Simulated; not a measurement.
A single layer of Zr$_{2}$CO$_{2}$ after relaxation (a trial structure of the M2XT2 hcp type):

```xyz
5
Lattice="3.1954 0.0000 0.0000 -1.5977 2.7673 0.0000 0.0000 0.0000 34.0000" Properties=species:S:1:pos:R:3 pbc="T T F"
Zr    0.0000    1.8448   18.4776
Zr    1.5977    0.9224   15.5224
C     0.0000    0.0000   17.0000
O     0.0000    0.0000   19.5564
O     0.0000    0.0000   14.4436
```

The calculation used DFT PBE+D3(BJ), scalar-relativistic, plane waves, PAW. Plane waves to 420 eV, a k mesh through Γ of 12×12×1 on the computed 5-atom cell and Gaussian smearing (0.02 eV); no spin polarisation. The sheet is isolated along c (Coulomb cut-off).

(1) What do its bands look like near the Fermi level?

Gaps are read on the k points sampled, so a band crossing between them can be missed.

## Answers

(1) Path Γ–M–K–Γ, 16 steps a segment; levels in eV from the Fermi level, bands counted among those of the PAW valence electrons:

| k (1/Å) | point | band 18 | band 19 | band 20 | band 21 | band 22 | band 23 |
| --- | --- | --- | --- | --- | --- | --- | --- |
| 0.000 | Γ | -0.88 | -0.88 | -0.44 | 2.30 | 2.44 | 2.44 |
| 0.071 |  | -0.92 | -0.90 | -0.43 | 2.30 | 2.34 | 2.45 |
| 0.142 |  | -1.03 | -0.93 | -0.41 | 2.09 | 2.32 | 2.47 |
| 0.213 |  | -1.20 | -0.99 | -0.37 | 1.81 | 2.32 | 2.51 |
| 0.284 |  | -1.42 | -1.05 | -0.34 | 1.51 | 2.30 | 2.57 |
| 0.355 |  | -1.66 | -1.11 | -0.31 | 1.23 | 2.25 | 2.65 |
| 0.426 |  | -1.92 | -1.16 | -0.30 | 0.97 | 2.18 | 2.75 |
| 0.497 |  | -2.18 | -1.19 | -0.31 | 0.74 | 2.10 | 2.88 |
| 0.568 |  | -2.43 | -1.19 | -0.32 | 0.55 | 2.01 | 3.04 |
| 0.639 |  | -2.66 | -1.17 | -0.34 | 0.41 | 1.94 | 3.23 |
| 0.710 |  | -2.87 | -1.13 | -0.36 | 0.32 | 1.89 | 3.44 |
| 0.780 |  | -3.04 | -1.08 | -0.37 | 0.27 | 1.89 | 3.68 |
| 0.852 |  | -3.17 | -1.02 | -0.38 | 0.27 | 1.93 | 3.91 |
| 0.922 |  | -3.25 | -0.97 | -0.39 | 0.29 | 2.00 | 4.14 |
| 0.993 |  | -3.33 | -0.92 | -0.40 | 0.32 | 2.09 | 4.33 |
| 1.064 |  | -3.39 | -0.89 | -0.40 | 0.35 | 2.16 | 4.47 |
| 1.135 | M | -3.41 | -0.88 | -0.41 | 0.36 | 2.19 | 4.48 |
| 1.176 |  | -3.41 | -0.90 | -0.41 | 0.37 | 2.18 | 4.48 |
| 1.217 |  | -3.39 | -0.95 | -0.42 | 0.41 | 2.14 | 4.47 |
| 1.258 |  | -3.28 | -1.03 | -0.44 | 0.46 | 2.09 | 4.44 |
| 1.299 |  | -3.17 | -1.13 | -0.47 | 0.53 | 2.02 | 4.39 |
| 1.340 |  | -3.06 | -1.25 | -0.51 | 0.60 | 1.94 | 4.32 |
| 1.381 |  | -2.95 | -1.38 | -0.55 | 0.67 | 1.86 | 4.23 |
| 1.422 |  | -2.85 | -1.52 | -0.59 | 0.74 | 1.78 | 4.14 |
| 1.463 |  | -2.76 | -1.66 | -0.64 | 0.81 | 1.70 | 4.05 |
| 1.504 |  | -2.68 | -1.80 | -0.69 | 0.88 | 1.62 | 3.96 |
| 1.545 |  | -2.60 | -1.94 | -0.74 | 0.94 | 1.56 | 3.88 |
| 1.586 |  | -2.54 | -2.08 | -0.79 | 1.00 | 1.50 | 3.80 |
| 1.627 |  | -2.50 | -2.20 | -0.83 | 1.06 | 1.45 | 3.73 |
| 1.668 |  | -2.46 | -2.30 | -0.87 | 1.12 | 1.40 | 3.67 |
| 1.709 |  | -2.44 | -2.37 | -0.89 | 1.17 | 1.36 | 3.61 |
| 1.750 |  | -2.43 | -2.41 | -0.91 | 1.22 | 1.32 | 3.58 |
| 1.791 | K | -2.43 | -2.43 | -0.91 | 1.27 | 1.27 | 3.58 |
| 1.873 |  | -2.41 | -2.41 | -0.90 | 1.17 | 1.35 | 3.60 |
| 1.955 |  | -2.39 | -2.33 | -0.86 | 1.04 | 1.41 | 3.71 |
| 2.037 |  | -2.38 | -2.19 | -0.81 | 0.90 | 1.44 | 3.87 |
| 2.118 |  | -2.39 | -2.04 | -0.75 | 0.77 | 1.46 | 4.04 |
| 2.200 |  | -2.40 | -1.90 | -0.69 | 0.66 | 1.50 | 4.15 |
| 2.282 |  | -2.41 | -1.78 | -0.61 | 0.57 | 1.56 | 4.02 |
| 2.364 |  | -2.38 | -1.70 | -0.51 | 0.53 | 1.64 | 3.73 |
| 2.446 |  | -2.29 | -1.62 | -0.40 | 0.54 | 1.76 | 3.44 |
| 2.528 |  | -2.15 | -1.53 | -0.32 | 0.62 | 1.89 | 3.17 |
| 2.610 |  | -1.97 | -1.43 | -0.27 | 0.79 | 2.02 | 2.96 |
| 2.692 |  | -1.74 | -1.30 | -0.27 | 1.04 | 2.13 | 2.79 |
| 2.774 |  | -1.50 | -1.17 | -0.30 | 1.34 | 2.22 | 2.67 |
| 2.856 |  | -1.27 | -1.05 | -0.35 | 1.68 | 2.28 | 2.56 |
| 2.938 |  | -1.07 | -0.96 | -0.40 | 2.01 | 2.31 | 2.49 |
| 3.020 |  | -0.93 | -0.90 | -0.43 | 2.31 | 2.31 | 2.45 |
| 3.102 | Γ | -0.88 | -0.88 | -0.44 | 2.30 | 2.44 | 2.44 |

Band gap: 0.54 eV.

The PBE+D3(BJ) single point behind this (5 atoms in its input) took 67 s (wall time) on one thread (processor not recorded). The program was a development build.
